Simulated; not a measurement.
# Two states of Mn6Pd2N

```
Pd Mn N
1.0
     4.04672   -0.00317   -4.07601
     0.00261    4.06629    0.00578
     4.00135    0.00839    4.03064
Pd Mn N
2 6 1
Direct
  0.00706 0.92649 0.05148
  0.48692 0.03749 0.49591
  0.29072 0.53026 0.74104
  0.78947 0.55163 0.24697
  0.00043 0.96419 0.49888
  0.49412 0.95619 0.98029
  0.26918 0.49933 0.22296
  0.76236 0.46800 0.72459
  0.49908 0.47922 0.99839
```

The numbers come from plane-wave PAW DFT: PBE, 420 eV, 3×5×3 (shifted by 0.5, 0, 0.5 steps) k points, cold occupations (width 0.0229 eV). Nothing was relaxed. The cell carries a charge of +1 e on a uniform background.

State A: Mn3 down, Mn4 down, Mn5 up, Mn6 up, Mn7 up, Mn8 down (collinear spin). State B: Mn3 up, Mn4 up, Mn5 down, Mn6 down, Mn7 down, Mn8 down (collinear spin).

Question: Which state is lower, and how do they differ?

Answer: State A is lower by 16.3 meV an atom at zero smearing.

```csv
state,free energy (meV/atom),largest moment in a small sphere (μB),net moment (μB/cell),gap on mesh (eV),pressure (GPa),largest force (eV/Å)
A,0.0,3.68,0.36,metal,n/a,3.87
B,16.3,3.64,7.01,metal,n/a,3.95
```

Origin: a cell with a point defect, so it need not be a known compound. Caveats: semilocal functionals often miss the gap of such magnets; the k mesh is coarse if the cell is a metal; atoms or cell far from equilibrium; charged cell with a uniform background.

Run times: of two timed runs behind this (inputs of 9 atoms), the shorter needed 17 s of wall time and the longer 43 s, on 2 threads (processor not recorded). The program was a development build.
